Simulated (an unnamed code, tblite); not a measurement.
Li$_{2}$ICl: GFN2-xTB, run from Python

These are simulated results from tblite 0.8.0, not measurements. The cell was built from a prototype and was relaxed with r2SCAN in plane waves (unnamed code). It may be hypothetical. All runs are without spin polarisation.

Space group R-3m (No. 166), trigonal; a = 3.982 Å, c = 19.273 Å in the conventional setting, 22.06 Å³ an atom. Around Cl lie 6 Li at 2.70 Å; around I lie 6 Li at 2.92 Å; around Li lie 3 Cl at 2.70 Å and 3 I at 2.92 Å.

tblite solves periodic systems at the zone centre alone, so the script builds a cluster of 3×3×1 conventional cells (108 atoms), which folds in a coarse mesh of k points.

Input script:

```python
import json
from ase import Atoms
from ase.build import make_supercell
from ase.units import Bohr, GPa, Hartree
from tblite.interface import Calculator

atoms = Atoms(['Cl', 'I', 'Li', 'Li'],
              cell=[[1.991131, 1.14958, 6.424225], [-1.991131, 1.14958, 6.424225], [0.0, -2.29916, 6.424225]],
              scaled_positions=[[1.0, 0.0, 0.0], [0.5, 0.5, 0.5], [0.260238, 0.260238, 0.260238], [0.739762, 0.739762, 0.739762]],
              pbc=True)
cluster = make_supercell(atoms, [[3, -3, 0], [0, 3, -3], [1, 1, 1]])
calc = Calculator('GFN2-xTB', cluster.numbers, cluster.positions / Bohr, lattice=cluster.cell[:] / Bohr, periodic=cluster.pbc)
calc.set('temperature', 0.02 / Hartree)
calc.set('max-iter', 150)
res = calc.singlepoint()
levels = res.get('orbital-energies') * Hartree
nv = round(res.get('orbital-occupations').sum() / 2)
cells = len(cluster) // len(atoms)
out = {'energy_per_cell': res.get('energy') * Hartree / cells, 'homo': levels[nv - 1], 'lumo': levels[nv],
       'stress': (-res.get('virial') * Hartree / cluster.get_volume() / GPa).tolist(), 'charges': res.get('charges')[:len(atoms)].tolist(), 'electrons': 2 * nv / cells}
json.dump(out, open('results.json', 'w'))
for key, value in out.items():
    print(key, value)
```

Command: `python run.py`.

Output:

```
------------------------------------------------------------
  cycle        total energy    energy error   density error
------------------------------------------------------------
      1     -243.1623599045  -2.4356750E+02   2.8895856E-01
      2     -246.0884317610  -2.9260719E+00   1.3849951E-01
      3     -246.5840116029  -4.9557984E-01   6.8092399E-02
      4     -246.6180051330  -3.3993530E-02   2.0095808E-02
      5     -246.6264139724  -8.4088394E-03   6.6231753E-03
      6     -246.6264372092  -2.3236754E-05   2.7819654E-03
      7     -246.6262936200   1.4358918E-04   1.8356808E-03
      8     -246.6264500920  -1.5647205E-04   7.3055220E-05
      9     -246.6264498839   2.0814403E-07   9.5547673E-05
     10     -246.6264501141  -2.3017498E-07   2.6038361E-05
     11     -246.6264501192  -5.0906692E-09   2.5560063E-06
------------------------------------------------------------

energy_per_cell -248.55731622266757
homo -12.2588555556787
lumo -7.73611412624288
stress [[3.5904155611635398, -0.0004652080470285928, -2.2852023790823316e-06], [-0.0004652080470285127, 3.5898790816389337, 3.060457552709106e-07], [-2.2852023791227126e-06, 3.0604575527337387e-07, 2.2473559690934977]]
charges [-0.45031468743451314, -0.3642045361495016, 0.4072649179397343, 0.40726538009859514]
electrons 16.0
```

The cycle table is in hartree for the whole cluster, and the lines after it are in eV (the energy for one cell). The printed stress is in GPa and positive in compression, and the pressure is its mean diagonal.

GFN2-xTB gives a gap of 4.52 eV. On the same cell, plane-wave PBE (unnamed code, 8×8×8 k points and the special points) gives a gap of 3.40 eV and r2SCAN a gap of 4.06 eV; on shared hosts these took about 8.5 and 20 core-seconds on the 4-atom cell. Spin-orbit coupling, left out in all these runs, can cut or reorder the gap by tenths of an eV, up to about 1 eV with Pb or Bi. xTB was fitted to molecules, so gaps, charges and pressures of solids can be far off, and the gap also depends on the size of the cluster.

The same script was run on cells scaled at fixed shape and fractional coordinates:

```csv
volume (Å³/atom),energy (meV/atom),"pressure (GPa, positive in compression)",gap (eV)
19.41,99.2,9.56,5.07
20.73,36.5,5.83,4.81
22.06,0.0,3.14,4.52
23.38,-17.5,1.20,4.23
24.70,-21.0,-0.29,3.95
```

A Birch-Murnaghan fit puts the minimum at 24.44 Å³/atom, 10.8 % above the given cell, with a bulk modulus of 24.1 GPa at fixed shape.

xTB was fitted mostly to molecules, and a small cluster samples few k points, so gaps, pressures and kinks along a curve can be far from a solid's.

No spin-orbit coupling is included; it can move band edges with weight on the heavy atoms by tenths of an eV.
